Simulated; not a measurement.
C started at a second open point in rocksalt LiF, 65 atoms, charge −1

Method: DFT, PBEsol, PAW, plane waves.

Command:

```sh
dft run in.yaml --threads 8 --pin off --max-ram 118750MiB --runs-dir r --events-out ev --progress --plain --backend cuda --devices 0, --max-vram 170GiB
```

The input less its lattice and atoms (starting moments on atoms near the defect: 1 μB in all):

```yaml
crystal:
  symmetry: { detect: false }
kpoints:
  mp_grid: { grid: [1, 1, 1], shift: [0.25, 0.25, 0.25] }
hamiltonian:
  xc: pbesol
total_charge: -1
magnetization:
  spin_polarized: true
  initial_magnetization: 1
  spin_locking: { lock_magnetization: hard }
scf:
  occupations: { method: fermi_dirac, width: 0.01 }
relax:
  f_tol: 0.03
  max_steps: 80
  escape_saddle: false
  adjacent_minimum: "off"
output:
  forces: true
  eigenvalues: true
  populations: true
  charged_corrections: { epsilon: 9 }
```

Start:

```
F Li C
1.0
     8.01519    0.00000    0.00000
     0.00000    8.01519    0.00000
     0.00000    0.00000    8.01519
F Li C
32 32 1
Direct
  0.25335 0.99800 0.99708
  0.24890 0.00322 0.50358
  0.24958 0.50061 0.00248
  0.25247 0.49746 0.50043
  0.74967 0.00068 0.99877
  0.75258 0.00381 0.49702
  0.75146 0.49800 0.99452
  0.75292 0.50243 0.49880
  0.00131 0.25136 0.99777
  0.00648 0.24736 0.49589
  0.00039 0.75112 0.99565
  0.99984 0.74869 0.50097
  0.50319 0.24807 0.99994
  0.49783 0.25035 0.49459
  0.50345 0.75049 0.00352
  0.49889 0.74592 0.50209
  0.99814 0.99826 0.24869
  0.00028 0.00057 0.75259
  0.99790 0.50019 0.25107
  0.99847 0.49890 0.75123
  0.49758 0.99721 0.24881
  0.50066 0.00060 0.75205
  0.49858 0.50044 0.25151
  0.50277 0.49835 0.74982
  0.25021 0.24347 0.24799
  0.24862 0.25494 0.74580
  0.24790 0.75372 0.24871
  0.25155 0.75179 0.74945
  0.74729 0.25125 0.24793
  0.75013 0.25001 0.75313
  0.75569 0.74819 0.25111
  0.75362 0.75303 0.75179
  0.99552 0.00521 0.99997
  0.00115 0.00089 0.49621
  0.00296 0.49704 0.99991
  0.00066 0.50128 0.50418
  0.49853 0.00092 0.00008
  0.50131 0.00038 0.49866
  0.50344 0.50610 0.99916
  0.50299 0.49931 0.49985
  0.24425 0.24972 0.00186
  0.24729 0.25021 0.49967
  0.24881 0.74895 0.00086
  0.25359 0.74678 0.50081
  0.75027 0.25002 0.00196
  0.75207 0.24788 0.49972
  0.75501 0.75221 0.00276
  0.74709 0.74933 0.49537
  0.25720 0.00111 0.24809
  0.25281 0.00364 0.74508
  0.25080 0.50074 0.24783
  0.24988 0.50038 0.75604
  0.74526 0.00044 0.25512
  0.74917 0.99845 0.75793
  0.75042 0.49932 0.25352
  0.74674 0.50265 0.75074
  0.00029 0.25618 0.25160
  0.99972 0.24872 0.75155
  0.99894 0.75472 0.25341
  0.00867 0.75003 0.75673
  0.50502 0.24817 0.24702
  0.49898 0.25130 0.75319
  0.50044 0.75015 0.24599
  0.50227 0.75016 0.75202
  0.38050 0.37543 0.37706
```

Steps:

```
 step  energy less the first (eV)  largest force component (eV/Å)
start                       0.000                           5.468
    1                      -5.142                           3.581
    2                      -8.232                           1.433
    3                      -9.443                           1.977
    4                     -10.074                           1.687
    5                     -10.463                           0.992
    6                     -10.686                           0.538
    7                     -10.825                           0.267
    8                     -10.921                           0.550
    9                     -10.972                           0.181
   10                     -11.115                           0.203
   11                     -11.245                           0.193
   12                     -11.318                           0.194
   13                     -11.375                           0.079
   14                     -11.382                           0.040
   15                     -11.382                           0.025
```

A structure on the way, about -8.23 eV from the start:

```
F Li C
1.0
     8.01519    0.00000    0.00000
     0.00000    8.01519    0.00000
     0.00000    0.00000    8.01519
F Li C
32 32 1
Direct
  0.25262 0.99561 0.99418
  0.24908 0.99968 0.50368
  0.24893 0.50172 0.99979
  0.22243 0.52463 0.52487
  0.75020 0.00037 0.99939
  0.75317 0.00032 0.49778
  0.75313 0.49939 0.99502
  0.75469 0.50208 0.50086
  0.99788 0.25089 0.99564
  0.00029 0.24783 0.49835
  0.00025 0.75069 0.99701
  0.99759 0.75271 0.50099
  0.50328 0.24784 0.99708
  0.52034 0.22179 0.51971
  0.50300 0.75282 0.99921
  0.50146 0.75199 0.50240
  0.99479 0.99534 0.24873
  0.99999 0.00115 0.75210
  0.99758 0.50034 0.24928
  0.99698 0.49953 0.75352
  0.50046 0.99554 0.24873
  0.50122 0.99848 0.75287
  0.52106 0.52840 0.22371
  0.50373 0.50054 0.75347
  0.22224 0.21826 0.22279
  0.24859 0.25206 0.75004
  0.24798 0.75332 0.24833
  0.25145 0.75305 0.75288
  0.75087 0.24983 0.24736
  0.75204 0.24938 0.75256
  0.75563 0.75149 0.25055
  0.75156 0.75256 0.75136
  0.99811 0.00442 0.00115
  0.00165 0.00107 0.49635
  0.00192 0.49728 0.00025
  0.99871 0.50311 0.50438
  0.49788 0.00143 0.99989
  0.50121 0.99712 0.50013
  0.50382 0.50532 0.99764
  0.51084 0.51041 0.50892
  0.24466 0.24820 0.99944
  0.24276 0.24869 0.50157
  0.24925 0.74973 0.00143
  0.25180 0.74994 0.50196
  0.74949 0.25127 0.00096
  0.75310 0.24719 0.50061
  0.75401 0.75104 0.00243
  0.74893 0.74904 0.49662
  0.25399 0.99732 0.24693
  0.25253 0.00273 0.74601
  0.25065 0.50069 0.24797
  0.24916 0.50049 0.75484
  0.74712 0.00085 0.25414
  0.74939 0.99904 0.75544
  0.75218 0.50057 0.25230
  0.74840 0.50162 0.75115
  0.99919 0.25326 0.25085
  0.00009 0.24994 0.75055
  0.00000 0.75293 0.25366
  0.00667 0.75015 0.75413
  0.50814 0.24341 0.24082
  0.49991 0.25075 0.75382
  0.50076 0.75282 0.24526
  0.50095 0.75036 0.75097
  0.39191 0.37448 0.38191
```

End:

```
F Li C
1.0
     8.01519    0.00000    0.00000
     0.00000    8.01519    0.00000
     0.00000    0.00000    8.01519
F Li C
32 32 1
Cartesian
  1.9242 0.0258 0.0130
  1.9385 7.9852 3.9648
  1.9743 4.0372 7.9909
  1.9218 4.1053 3.9639
  6.0257 0.0336 7.9942
  6.1498 7.9737 3.9030
  6.0248 4.0481 8.0057
  6.1079 4.1486 3.9764
  8.0104 2.0436 7.9730
  0.0002 2.0543 3.9671
  7.9975 6.0403 7.9890
  0.0088 6.0499 3.9741
  3.9954 2.0453 7.9790
  4.2891 1.0799 4.8959
  4.0012 5.9158 0.1021
  3.9924 6.0573 3.9709
  8.0102 0.0240 1.9509
  0.0068 0.0336 5.9868
  8.0045 4.0536 1.9609
  0.0048 4.0572 5.9931
  3.9974 7.9157 1.8609
  3.8880 7.6484 6.3930
  3.9917 4.0454 1.9713
  4.0003 4.1581 6.1176
  1.8887 2.0497 1.8757
  1.9732 2.0472 6.0243
  1.9735 6.0363 1.9769
  1.9312 5.9954 5.9877
  6.0757 2.0437 1.9037
  6.1284 2.1206 6.0625
  6.0232 6.0295 1.9685
  6.0287 6.0443 5.9878
  7.9868 0.0262 7.9567
  0.0042 0.0186 3.9962
  8.0061 4.0490 7.9873
  0.0011 4.0824 3.9751
  4.0002 8.0082 0.0619
  3.8305 7.9733 3.6580
  4.0029 4.0507 0.0406
  4.0439 4.1196 4.0138
  1.9506 2.0283 7.9737
  1.9375 2.0688 3.8916
  2.0142 6.0399 7.9858
  1.9537 6.0316 3.9894
  6.0416 2.0414 7.9744
  6.0606 2.1027 3.9821
  5.9799 6.0451 7.9926
  6.0478 6.0781 3.9730
  1.9306 0.0401 1.9403
  2.0711 0.0088 6.0124
  1.9903 4.0328 1.9809
  1.9580 4.0512 5.9673
  6.0355 0.0425 1.9801
  5.8200 0.0565 5.9487
  6.0019 4.0273 1.9914
  6.0476 4.0576 5.9833
  7.9929 2.0414 1.9333
  0.0103 2.0214 5.9946
  8.0012 6.0432 1.9676
  7.9969 6.0727 5.9891
  3.9663 2.0086 1.8981
  3.9501 2.3412 6.0636
  4.0049 5.9758 1.9680
  3.9929 5.9612 6.0257
  3.9772 2.1385 3.8810
```

The calculation finished and met its thresholds.

Time: 12 s of wall time on one NVIDIA GB200 with 8 processor threads, on a host shared with other runs; peak host memory 1.6 GiB.

Problem. How much energy did the relaxation gain, and which atom moved most?

Solution. 11.38 eV in 15 steps, from a start with small random displacements (neighbours that lie too close to an added atom are first pushed off); atom 65 (C) moved 1.53 Å, the median atom 0.09 Å (drift of the whole cell removed).

The moment started at 1 μB and ended at 1.0 μB; no other spin state is shown. The one k point has no symmetry partners, which can distort the end along one axis.
